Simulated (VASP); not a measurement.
# Li₂: self-consistent run

Li₂, molecule in box, 2 atoms in the cell. PBE; PAW potentials Li_sv (PBE set).

The cell is changed on purpose: last atom moved by 0.04 Å along z.

What the run is for: forces.

## Input

INCAR:
```
ALGO = Normal
EDIFF = 1E-8
EFERMI = MIDGAP
ENCUT = 900
GGA = PE
GGA_COMPAT = False
ISIF = 0
ISMEAR = 0
LASPH = True
LCHARG = False
LREAL = False
LWAVE = False
NBANDS = 23
NELM = 120
PREC = Accurate
SIGMA = 0.03
```

KPOINTS:
```
k-points
0
Gamma
  1 1 1
```

POSCAR:
```
Li
1.0
    9.0000000000      0.0000000000      0.0000000000
    0.0000000000      9.0000000000      0.0000000000
    0.0000000000      0.0000000000     12.0000000000
Li
2
Direct
    0.5014444400      0.5023333300      0.3914625000
    0.5014444400      0.5023333300      0.6175375000
```

Commands:
```
cat potpaw_PBE.64/Li_sv/POTCAR > POTCAR
mpirun -np 1 vasp_gam > vasp.out
```

## Result

- Gap on the mesh (eV): 1.457
- Fermi level (eV): -2.348

Levels at the zone centre (eV from the valence top there):

| 1 | 2 | 3 |
|---|---|---|
| -47.739 | 0.000 | 1.457 |

The largest force is 0.041 eV/A.

VASP 6.6.1 took 93 s on 1 core (Intel Xeon 6975P-C (Granite Rapids)), a shared host.
